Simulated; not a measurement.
Method: DFT PBE, scalar-relativistic, plane waves, PAW. All cells share a 420 eV cutoff and Γ-centred k meshes spaced at most about 0.3 Å⁻¹ (about 0.25 or finer for metals, 2π included). No spin polarisation.

These are static total energies at zero pressure.

Two forms of Ge2Sb2Te were relaxed alike.

A.

Space group Imm2 (No. 44). a = 4.215 Å, b = 12.420 Å, c = 6.054 Å, α = 90.00°, β = 90.00°, γ = 90.00°
| atom | site | symmetry | x | y | z |
| --- | --- | --- | --- | --- | --- |
| Ge | 4d | m.. | 0.0000 | 0.3307 | 0.0073 |
| Sb | 4d | m.. | 0.0000 | 0.1397 | 0.2292 |
| Te | 2b | mm2 | 0.5000 | 0.0000 | 0.7771 |

B.

Space group Cmc2_1 (No. 36). a = 12.291 Å, b = 7.330 Å, c = 7.004 Å, α = 90.00°, β = 90.00°, γ = 90.00°
| atom | site | symmetry | x | y | z |
| --- | --- | --- | --- | --- | --- |
| Ge | 8b | 1 | 0.8295 | 0.8537 | 0.2913 |
| Sb | 8b | 1 | 0.6375 | 0.7012 | 0.1726 |
| Te | 4a | m.. | 0.5000 | 0.1803 | 0.1384 |

**Question.** Which is lower in energy, and by how much?

**Answer.** B is lower, by 10 meV/atom. A has space group Imm2 (No. 44), 31.7 Å³/atom and no gap on its mesh; B has space group Cmc2_1 (No. 36), 31.5 Å³/atom and no gap. Counting all near atoms (for each partner element, those within 1.25 times its shortest distance or 1.15 times the sum of covalent radii, where it is the nearest in units of that sum or under 1.3; a plus sign parts groups by distance over the sum of covalent radii), A has Ge 4, Sb 3+1+2, Te 2 and B has Ge 4, Sb 3+1, Te 2. Even the lower one lies +0.07 eV/atom against the reference forms of the elements (uncorrected), so neither is stable at this level. Both come from invented guesses.

The k mesh leaves some 4 meV/atom of noise in the energy of each metallic cell. These runs have no spin–orbit coupling, which can matter for Sb and Te. Cells relaxed within their symmetry can be saddle points.
